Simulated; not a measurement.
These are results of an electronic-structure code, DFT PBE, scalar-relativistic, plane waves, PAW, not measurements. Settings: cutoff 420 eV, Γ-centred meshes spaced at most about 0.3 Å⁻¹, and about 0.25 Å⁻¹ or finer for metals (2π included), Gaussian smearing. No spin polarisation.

Temperature and zero-point effects are left out.

Two forms of Si₄PI were relaxed alike.

A.

```
Si P I
1.0
     3.46565    0.00000    0.00000
     0.00000    3.46565    0.00000
     0.00000    0.00000    9.79003
Si P I
4 1 1
Direct
  0.50000 0.50000 0.13257
  0.00000 0.00000 0.76316
  0.00000 0.00000 0.23684
  0.50000 0.50000 0.86743
  0.00000 0.00000 0.00000
  0.50000 0.50000 0.50000
```

B.

```
Si P I
1.0
     3.50156    0.00000    0.00000
     0.00000    3.50156    0.00000
     0.00000    0.00000    9.88941
Si P I
4 1 1
Direct
  0.50000 0.00000 0.80099
  0.00000 0.50000 0.19901
  0.50000 0.00000 0.19901
  0.00000 0.50000 0.80099
  0.00000 0.00000 0.00000
  0.50000 0.50000 0.50000
```

Task: Which is lower in energy, and by how much?

Result: B is lower, by 59 meV/atom. A has space group P4/mmm (No. 123), 19.6 Å³/atom and no gap on its mesh; B has space group P4/mmm (No. 123), 20.2 Å³/atom and no gap. Counting P or Si atoms around I (for each partner element, those within 1.25 times its shortest distance or 1.15 times the sum of covalent radii, where it is the nearest in units of that sum or under 1.3; the shortest distance is added where it exceeds 1.18 times the sum of covalent radii), A has I 10 from 3.6 Å and B has I 8 from 3.5 Å. B holds Si–Si nets (shortest 2.48 Å); in A the shortest Si–Si distance is 2.60 Å, near bonding range too. The lower one is the more open, so pressure narrows the difference. Even the lower one lies +0.43 eV/atom against the reference forms of the elements (uncorrected), so neither is stable at this level. Both come from invented guesses.

No dispersion correction is applied, so the spacing and binding between layers, chains or molecules are poorly described (P4/mmm at 19.6 Å³/atom), and this can change margins and order among such cells. These runs have no spin–orbit coupling, which can matter for I. Cells relaxed within their symmetry can be saddle points.
